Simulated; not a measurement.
# Sr2MnO4: the cost of one run

Program: an electronic-structure code. Level of theory: DFT PBEsol+U (U_eff = 6 eV on Mn d, around-mean-field double counting), plane waves, PAW. These are calculated values, not measurements.

### Step 1. The structure to begin with

It takes space group I4/mmm (No. 139, tetragonal). Conventional cell: a = 3.787 Å, b = 3.787 Å, c = 12.496 Å, α = 90.00°, β = 90.00°, γ = 90.00°. Sr (site symmetry 4mm) is surrounded by 9 O at 2.49 to 2.68 Å. Around Mn (site symmetry 4/mmm) lie 6 O at 1.89 to 1.96 Å. Around O (site symmetry mmm) lie 2 Mn at 1.89 Å and 4 Sr at 2.61 Å. O (site symmetry 4mm) has 1 Mn at 1.96 Å and 5 Sr at 2.49 to 2.68 Å as nearest neighbours.

Structure file:

```cif
data_structure
_symmetry_space_group_name_H-M 'I4/mmm'
_symmetry_Int_Tables_number 139
_cell_length_a 3.7870
_cell_length_b 3.7870
_cell_length_c 12.4960
_cell_angle_alpha 90.000
_cell_angle_beta 90.000
_cell_angle_gamma 90.000
_cell_volume 179.21
loop_
_atom_site_label
_atom_site_type_symbol
_atom_site_symmetry_multiplicity
_atom_site_Wyckoff_symbol
_atom_site_fract_x
_atom_site_fract_y
_atom_site_fract_z
_atom_site_occupancy
Sr1 Sr 4 e 0.00000 0.00000 0.35600 1
Mn1 Mn 2 a 0.00000 0.00000 0.00000 1
O1 O 4 c 0.00000 0.50000 0.00000 1
O2 O 4 e 0.00000 0.00000 0.15700 1
```

An earlier series on this cell reached its lowest free state from «ferromagnetic start, free, natural orbitals of the symmetric run filled by rank», perhaps among other starts.

### Step 2. Spin-orbit coupling, direction held

Input file input.yaml:

```yaml
crystal:
  lattice:
    - [-1.89350019, 1.89350019, 6.24800062]
    - [1.89350019, -1.89350019, 6.24800062]
    - [1.89350019, 1.89350019, -6.24800062]
  atoms:
    - { symbol: Sr, position: [0.356, 0.356, 0.0] }
    - { symbol: Sr, position: [0.644, 0.644, 0.0] }
    - { symbol: Mn, position: [0.0, 0.0, 0.0], spin: 3.0, spin_axis: [0.57735, 0.57735, 0.57735] }
    - { symbol: O, position: [0.5, 0.0, 0.5] }
    - { symbol: O, position: [0.0, 0.5, 0.5] }
    - { symbol: O, position: [0.157, 0.157, 0.0] }
    - { symbol: O, position: [0.843, 0.843, 0.0] }
basis:
  ecutwfc: 420
  ecutrho_ratio: 4
kpoints:
  mp_grid: { grid: [7, 7, 7] }
hamiltonian:
  xc: pbesol
  hubbard:
    sites:
      - { site: 2, l: d, u_eff: 6.0, starting_ns: [{ occupation_matrix: s2 }] }
    double_counting: amf
    occupation_matrices:
      s2:
        spinor_matrix:
          - [[0.02, 0.0], [0.0, 0.0], [0.0, 0.0], [0.0, 0.0], [0.0, 0.0], [0.0, 0.0], [0.0, 0.0], [0.0, 0.0], [0.0, 0.0], [0.0, 0.0]]
          - [[0.0, 0.0], [0.76924, 0.0], [0.0, 0.0], [0.0, 0.0], [0.0, 0.0], [0.0, 0.0], [0.27424, -0.27424], [0.0, 0.0], [0.0, 0.0], [0.0, 0.0]]
          - [[0.0, 0.0], [0.0, 0.0], [0.76924, 0.0], [0.0, 0.0], [0.0, 0.0], [0.0, 0.0], [0.0, 0.0], [0.27424, -0.27424], [0.0, 0.0], [0.0, 0.0]]
          - [[0.0, 0.0], [0.0, 0.0], [0.0, 0.0], [0.02, 0.0], [0.0, 0.0], [0.0, 0.0], [0.0, 0.0], [0.0, 0.0], [0.0, 0.0], [0.0, 0.0]]
          - [[0.0, 0.0], [0.0, 0.0], [0.0, 0.0], [0.0, 0.0], [0.76924, 0.0], [0.0, 0.0], [0.0, 0.0], [0.0, 0.0], [0.0, 0.0], [0.27424, -0.27424]]
          - [[0.0, 0.0], [0.0, 0.0], [0.0, 0.0], [0.0, 0.0], [0.0, 0.0], [0.02, 0.0], [0.0, 0.0], [0.0, 0.0], [0.0, 0.0], [0.0, 0.0]]
          - [[0.0, 0.0], [0.27424, 0.27424], [0.0, 0.0], [0.0, 0.0], [0.0, 0.0], [0.0, 0.0], [0.22076, 0.0], [0.0, 0.0], [0.0, 0.0], [0.0, 0.0]]
          - [[0.0, 0.0], [0.0, 0.0], [0.27424, 0.27424], [0.0, 0.0], [0.0, 0.0], [0.0, 0.0], [0.0, 0.0], [0.22076, 0.0], [0.0, 0.0], [0.0, 0.0]]
          - [[0.0, 0.0], [0.0, 0.0], [0.0, 0.0], [0.0, 0.0], [0.0, 0.0], [0.0, 0.0], [0.0, 0.0], [0.0, 0.0], [0.02, 0.0], [0.0, 0.0]]
          - [[0.0, 0.0], [0.0, 0.0], [0.0, 0.0], [0.0, 0.0], [0.27424, 0.27424], [0.0, 0.0], [0.0, 0.0], [0.0, 0.0], [0.0, 0.0], [0.22076, 0.0]]
    ns_hold: { iters: 8 }
scf:
  occupations: { method: gaussian, width: 0.05 }
  lower_state_search: "off"
  max_iter: 150
output:
  forces: true
  stress: true
  eigenvalues: true
  populations: true
  hubbard: { sites: [{ site: 2, l: d }] }
magnetization:
  noncollinear: true
  spin_orbit: true
  spin_locking: { lock_directions: true }
```

The typed matrices are held for 8 cycles. The lock stays on to the end, so the result is a constrained state. This run includes spin–orbit coupling.

Run with:

```console
dft run input.yaml --threads 4 --pin off --max-ram 6144MiB --backend cpu --events-out ev --progress --plain --runs-dir out
```

What time and memory should one allow on 4 threads of Arm Neoverse V2, shared host?

About 4.5 min, with a peak of 2 GiB.
